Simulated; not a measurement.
An input:

```yaml
crystal:
  lattice:
    - [2.6750837543, 0.0, 0.0]
    - [0.0, 2.6750837543, 0.0]
    - [0.0, 0.0, 2.6750837543]
  atoms:
    - { symbol: As, position: [0.0, 0.0, 0.0] }
hamiltonian:
  xc: lda
  pseudopotentials:
    kind: paw_fr
    paw:
      As: "pseudopotentials/As.paw"
basis:
  ecutwfc: 420
  fft_grid_basis: typed
kpoints:
  mp_grid: { grid: [12, 12, 12], shift: [0, 0, 0] }
magnetization:
  noncollinear: true
  spin_orbit: true
scf:
  occupations: { method: fermi_dirac, width: 0.1 }
```

Output

```
Warning: the record states the generating functional pbe (its physics header spells it `PBE`), which answers neither for hamiltonian.xc's functional nor for the lda family's — results may be inconsistent (PPs are generated against a specific XC)
Engine: dft, x86_64-unknown-linux-gnu
Pseudopotentials: kind: paw_fr
Pseudopotential: As, paw_fr, valence charge 15, recommended cutoff 420 eV (normal) 
Functional definition: SPW92
  exchange = slater_x
  correlation = pw_c
non-collinear run that drives no moment, with spin-orbit: no starting moment large enough to seed its density (crystal.atoms[].spin), no starting occupations that ask for one, no magnetisation constraint and no magnetic field, so the semilocal B_xc is pinned to zero
Crystal: 1 atoms, lattice volume = 19.143 Å³
Basis set: ecut = 420 eV, 365 PW (Γ)
Bands: 24, of which v1, the nominal top of the filled ones, is band 15 counted from 1 (14 counted from 0)
Symmetry: 48 space group operations + 48 with time reversal
Magnetic group: BNS 221.93 (UNI 1595), of the structure as read, at distance tolerance 2.7e-5 Å
k-points: 84 of 1728
Projection manifold: j_resolved (fully-relativistic pseudo-atomic orbitals)
Non-local potential: As, projectors of the file, l = 0: 2, l = 1: 4, l = 2: 6, l = 3: 2
PAW form: soft (Blöchl's): semilocal exchange-correlation on the pseudo side does not see the compensation charge
PAW frozen core: As, regenerated for the run's functional, and the local potential with it (the file was generated under x = pbe(κ = 0.804, μ = 0.2195149727645171), c = pbe(β = 0.06672455060314922))
PAW one-centre angular grid: As, 590 points (default); XC on 64 Gauss nodes
Initial density: superposition of atomic densities (chi_scale 0.1, normalization cell)
Initial wavefunctions: pseudopotential atomic-orbital guess
Functional: x = slater, c = lda
SCF iter   1: F=—  HF=-4773.709924 eV  |F-HF|=—  |Δ(HF+E_count)|=         —  Δρ=1.55e-2  dr2=3.37e-2  dr2_m=0.00e0 (ungated)  ethr=3.10e-3  |M|=0.00e0 ∫|m|=0.00e0 μB  |m|>n=0.0e0 m-floor=0.0e0 τ_xc=0.0e0  β_m=0.30  ⟨swp⟩=7.5  Hψ=7042  notcnv=0  defer=38
SCF iter   2: F=—  HF=-4773.709347 eV  |F-HF|=—  |Δ(HF+E_count)|=   5.77e-4  Δρ=1.24e-2  dr2=2.21e-2  dr2_m=0.00e0 (ungated)  ethr=2.25e-4  |M|=0.00e0 ∫|m|=0.00e0 μB  |m|>n=0.0e0 m-floor=0.0e0 τ_xc=0.0e0  β_m=0.51  ⟨swp⟩=1.0  Hψ=1344  notcnv=0  defer=112
SCF iter   3: F=—  HF=-4773.708504 eV  |F-HF|=—  |Δ(HF+E_count)|=   8.43e-4  Δρ=2.91e-3  dr2=1.87e-3  dr2_m=0.00e0 (ungated)  ethr=1.48e-4  |M|=0.00e0 ∫|m|=0.00e0 μB  |m|>n=0.0e0 m-floor=0.0e0 τ_xc=0.0e0  β_m=0.49  ⟨swp⟩=2.8  Hψ=1381  notcnv=0  defer=112
SCF iter   4: F=—  HF=-4773.707584 eV  |F-HF|=—  |Δ(HF+E_count)|=   9.20e-4  Δρ=1.31e-3  dr2=3.39e-4  dr2_m=0.00e0 (ungated)  ethr=1.25e-5  |M|=0.00e0 ∫|m|=0.00e0 μB  |m|>n=0.0e0 m-floor=0.0e0 τ_xc=0.0e0  β_m=0.74  ⟨swp⟩=2.1  Hψ=1495  notcnv=0  defer=112
SCF iter   5: F=—  HF=-4773.707393 eV  |F-HF|=—  |Δ(HF+E_count)|=   1.91e-4  Δρ=2.95e-4  dr2=1.51e-5  dr2_m=0.00e0 (ungated)  ethr=2.26e-6  |M|=0.00e0 ∫|m|=0.00e0 μB  |m|>n=0.0e0 m-floor=0.0e0 τ_xc=0.0e0  β_m=0.76  ⟨swp⟩=2.0  Hψ=1526  notcnv=0  defer=112
SCF iter   6: F=—  HF=-4773.707377 eV  |F-HF|=—  |Δ(HF+E_count)|=   1.65e-5  Δρ=6.32e-5  dr2=5.58e-7  dr2_m=0.00e0 (ungated)  ethr=1.01e-7  |M|=0.00e0 ∫|m|=0.00e0 μB  |m|>n=0.0e0 m-floor=0.0e0 τ_xc=0.0e0  β_m=0.88  ⟨swp⟩=2.0  Hψ=1495  notcnv=0  defer=112
SCF iter   7: F=-4773.707377 eV  HF=-4773.707377 eV  |F-HF|=1.76e-9  |Δ(HF+E_count)|=   2.72e-7  Δρ=4.69e-6  dr2=3.53e-9  dr2_m=0.00e0 (ungated)  ethr=6.67e-10  |M|=0.00e0 ∫|m|=0.00e0 μB  |m|>n=0.0e0 m-floor=0.0e0 τ_xc=0.0e0  ⟨swp⟩=3.0  Hψ=2617  notcnv=0
SCF 1 converged in 7 iterations: F = -4773.707377 eV  dr2 = 3.53e-9
SCF converged after 7 iterations
Magnetization: |M| = 0.0000 μB,  M = (+0.0000, +0.0000, +0.0000) μB
Absolute magnetization: 0.0000 μB (∫|m|)
  site 0: m = (+0.0000, +0.0000, +0.0000) μB, |m| = 0.0000 μB  (R = 1.10 Å)
Free energy (F): -4773.707377 eV
Harris-Foulkes:  -4773.707377 eV  (|F-HF|=1.76e-9)
Internal energy: -4773.688835 eV  (E = F + TS)
E sigma→0 (E₀):  -4773.698106 eV
Entropy (-TS):   -0.018541 eV (-18.541 meV/atom)
Fermi energy:    12.078047 eV
--- Per-component energies (eV) ---
  E_band       = -213.077537
  E_kinetic    = 103.938916
  E_local      = -1527.633797  (includes V_loc(G=0)·N_el)
  E_nonlocal   = -664.996398
  E_hartree    = 864.309777
  E_xc         = -79.548895
  E_vxc        = -80.284653  (∫ρ·V_xc dr)
  E_paw        = -1753.647467  (= ΣΔE_a)
  E_vpaw       = 227.275407  (= ΣTr[D̂ρ^β])
  E_aug_tail   = 0.000009  (compensation charges beyond the density's cutoff)
  E_ewald      = -1718.192467
  E_core_change = 2.081487  (= ΣΔE_core)
  E_smearing   = -0.018541  (= −TS)
  E_closure    = -0.000000  (closes the sum)
  Σ components = -4773.707377   (vs F -4773.707377, Δ=0.00e0)
```

Time and hardware: the run behind this needed 1.6 s (wall time) on 2 threads (processor not recorded). The program was a development build.
